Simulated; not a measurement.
CrB: rattling a relaxed structure

It was reached by relaxing an invented guess, and it needn't be the stable form of this composition.

The calculation used DFT PBE, scalar-relativistic, plane waves, PAW. Settings: cutoff 420 eV, Γ-centred mesh 18×18×18 on the computed 2-atom cell, Gaussian smearing of 0.10 eV; no spin polarisation.

The cell below (2 atoms, space group Fm-3m (No. 225)) is relaxed within its symmetry.

```
Cr B
1.0
     0.00000    2.07968    2.07968
     2.07968    0.00000    2.07968
     2.07968    2.07968    0.00000
Cr B
1 1
Direct
  0.50000 0.50000 0.50000
  0.00000 0.00000 0.00000
```

For the test a repeat of it with 8 atoms (edges 2.94, 5.09, 5.09 Å) was strained at random (σ = 1.5 % a component), the atoms were moved at random (σ = 0.15 Å), and all was relaxed again on a coarse 8×4×4 mesh (in the run’s order of axes) with 0.20 eV smearing, with no symmetry imposed.

Trial moments died out on the coarse mesh, so the last step has no spin; another magnetic start might hold.

Question: What happens?

Answer: It returns, within 1 meV/atom of the unmoved cell on that mesh and with the same symmetry when read at 0.1 Å. No instability shows in this cell; modes of other wave vectors, which need another repeat, aren't tested.

Wall times, where recorded: PBE single point (8 atoms), 5.4 s; PBE cell relaxation (3 runs, 2 to 8 atoms), 13 s to 1.9 min each. They ran on one thread of Intel Xeon Platinum 8259CL (Skylake/Cascade Lake). The times give a sense of scale, and aren't a controlled comparison. The hosts were shared, so the times are rough. The program was a development build.
